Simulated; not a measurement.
# Structure optimisation: platinum, beta-Sn type

Level of theory: DFT, r2SCAN, plane waves (500 eV) with PAW, scalar-relativistic. The PAW files were generated under PBE, with cores re-solved for the functional.

k-point mesh 13×13×9, Fermi-Dirac smearing 0.05 eV, starting moments 1.00 ×2 μB. Cell and atoms relax.

Starting structure:

```yaml
crystal:
  lattice:
    - [-2.4392984224, 2.4392984224, 1.3318569387]
    - [2.4392984224, -2.4392984224, 1.3318569387]
    - [2.4392984224, 2.4392984224, -1.3318569387]
  atoms:
    - { symbol: Pt, position: [0.0, 0.0, 0.0], spin: 1.0 }
    - { symbol: Pt, position: [0.75, 0.25, 0.5], spin: 1.0 }
hamiltonian:
  xc: r2scan
  pseudopotentials:
    kind: paw
    paw:
      Pt: "pseudopotentials/Pt.paw"
basis:
  ecutwfc: 500
  fft_grid_basis: typed
kpoints:
  mp_grid: { grid: [13, 13, 9], shift: [0, 0, 0] }
magnetization:
  spin_polarized: true
scf:
  occupations: { method: fermi_dirac, width: 0.05 }
relax:
  max_steps: 60
  f_tol: 0.01
  cell: {}
```

Q: The pressure at the start is 15.5 GPa. By how much does the volume change?

A: From 15.85 to 16.37 Å³ per atom, 3.3 %. The final cell has a = 2.709 Å, b = 6.642 Å, c = 3.640 Å.

The cell has left the beta-Sn structure type; it ends in Cmcm.

Q: How much energy does the relaxation gain?

A: 194.4 meV per atom.

Path of the relaxation (the plane waves are chosen anew near the end, which can shift the energy a little):

```
step  E − E(final) (meV/atom)  V (Å³/atom)  P (GPa)  max force (eV/Å)
   0                   194.37       15.850    15.47             0.000
   1                   148.74       16.810    -0.20             0.000
   2                   148.49       16.799    -0.06             0.002
   3                   146.00       16.772     0.20             0.002
   4                   113.78       16.653     0.75             0.029
   5                    57.83       16.513     0.77             0.022
   6                    20.29       16.319     2.26             0.190
   7                     7.05       16.329     0.98             0.120
   8                     3.51       16.388    -0.33             0.003
   9                     3.47       16.366     0.02             0.001
  10                     0.33       16.366     0.29             0.000
  11                     0.02       16.373     0.06             0.001
  12                     0.01       16.374     0.00             0.001
  13                     0.00       16.374     0.00             0.001
```

The k-point mesh keeps fewer symmetry operations than the starting structure has, so the cell can leave it.

Q: Which magnetic state does it end in?

A: non-magnetic.

Timing: a run of the r2SCAN relaxation behind this (2 atoms in its input) took 15 min of wall time on 2 threads of Arm Neoverse V1, with a peak memory of 0.86 GiB. Launch command: `dft run input.yaml --threads 2 --pin off --max-ram 6144MiB --backend cpu --events-out ev --progress --plain --runs-dir out`. The host was shared with other jobs. The program was a development build.
